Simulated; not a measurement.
# Two states of NiF2

```
CELL_PARAMETERS angstrom
4.76983 0.00000 0.00000
0.00000 4.76983 0.00000
0.00000 0.00000 3.13546
ATOMIC_POSITIONS crystal
Ni 0.00000 0.00000 0.00000
Ni 0.50000 0.50000 0.50000
F 0.30400 0.30400 0.00000
F 0.69600 0.69600 0.00000
F 0.80400 0.19600 0.50000
F 0.19600 0.80400 0.50000
```

Single point with PBE, with U_eff = 3.49 eV on Ni d (all-electron-ortho-atomic projectors). Cutoff 420 eV, PAW datasets, 5×5×8 Γ-centred k mesh, gaussian filling (width 0.0871 eV).

State A: Ni1 up, Ni2 up (collinear spin). State B: Ni1 up, Ni2 down (collinear spin).

Which state is lower, and how do they differ?

State B is lower by 8.9 meV an atom at zero smearing.

```tsv
state	free energy (meV/atom)	largest moment in a small sphere (μB)	net moment (μB/cell)	gap on mesh (eV)	pressure (GPa)	largest force (eV/Å)
A	8.9	1.74	4.00	3.21	-1.5	0.04
B	0.0	1.72	0.00	3.70	-1.9	0.02
```

Origin: a known structure type with other elements, at an estimated volume, so it need not be a known compound. Caveats: gaps of Fe, Co and Ni magnets come out low on these datasets; an odd or shifted mesh can miss the band edges, so this level's true gap may be smaller.

Cost: of two timed runs behind this (inputs of 6 atoms), the shorter took 48 s of wall time and the longer 67 s, on one thread (processor not recorded). The program was a development build.
